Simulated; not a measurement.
Recipe of this trial structure of Zn₃SnO: random cell by space group and Wyckoff sites (Cmmm, No. 65). The dimensions are guesses.

```cif
data_structure
_symmetry_space_group_name_H-M 'Cmmm'
_symmetry_Int_Tables_number 65
_cell_length_a 3.1275
_cell_length_b 5.3856
_cell_length_c 5.7121
_cell_angle_alpha 90.000
_cell_angle_beta 90.000
_cell_angle_gamma 90.000
_cell_volume 96.21
loop_
_atom_site_label
_atom_site_type_symbol
_atom_site_symmetry_multiplicity
_atom_site_Wyckoff_symbol
_atom_site_fract_x
_atom_site_fract_y
_atom_site_fract_z
_atom_site_occupancy
Zn1 Zn 4 k 0.00000 0.00000 0.76789 1
Zn2 Zn 2 d 0.00000 0.00000 0.50000 1
Sn1 Sn 2 c 0.50000 0.00000 0.50000 1
O1 O 2 a 0.00000 0.00000 0.00000 1
```

These are results of an electronic-structure code, DFT PBE, scalar-relativistic, plane waves, PAW, not measurements. Cutoff 420 eV, Gaussian smearing, Γ-centred meshes. Cell and atoms relax first on a coarse mesh and then on a finer one. In between, the cell is made exact in the group found at 0.06 Å. In metals the finer mesh still leaves noise of several meV/atom or more. The steps can't lower the symmetry of their start. No spin polarisation.

A guess keeps its type if space group and coordination stay and the shape of the cell changes little (axis ratios within about 15 %, angles within 6°); the volume may change.

Task: Does it keep its structure type, or change into something else?

Result: It doesn't keep its type. The symmetry stays Cmmm (No. 65). The volume per atom grows by 171.1 %, from 9.6 to 26.1 Å³. The shortest distance goes from 1.33 Å (Zn–O) to 1.76 Å (Zn–O). Counting neighbours within 15 % of an atom's shortest distance, the start has O 2, Sn 2, Zn 1/4 and the end O 2, Sn 4, Zn 1/2. In detail, at the end around Zn on a site of symmetry mm2 lie 1 O at 1.76 Å and 1 Zn at 2.34 Å; around Sn lie 4 Zn at 2.75–2.89 Å; O is surrounded by 2 Zn at 1.76 Å; 1 more site not described.

```yaml
crystal:
  lattice:
    - [2.75052, -2.89406, 0.00000]
    - [2.75052, 2.89406, 0.00000]
    - [0.00000, 0.00000, 8.19120]
  atoms:
    - { symbol: Zn, position: [0.00000, 0.00000, 0.78529] }
    - { symbol: Zn, position: [0.00000, 0.00000, 0.21471] }
    - { symbol: Zn, position: [0.00000, 0.00000, 0.50000] }
    - { symbol: Sn, position: [0.50000, 0.50000, 0.50000] }
    - { symbol: O, position: [0.00000, 0.00000, 0.00000] }
```

The last run used a 10×10×6 mesh (in the run's order of axes) for its 5-atom cell and Gaussian smearing of 0.10 eV. Symmetry constrained the relaxation, so the result can be a saddle point. Another cell of Zn3SnO relaxed alike, in Pm-3m, lies 73 meV/atom lower, so this cell isn't the stable form at this level.

In counts of neighbours, a slash parts the counts of unlike sites.

Wall time of the runs with 5 atoms in the input, where recorded: PBE single point, 10 s; PBE cell relaxation (3 runs), 77 s to 6.2 min each. They ran on one thread of AMD EPYC (Zen 3). Launch command: `dft run input.yaml --threads 1 --pin off --max-ram 2560MiB --backend cpu --events-out ev --progress --plain --runs-dir out`. This isn't a like-for-like benchmark. The hosts were shared, so the times are rough. The program was a development build.
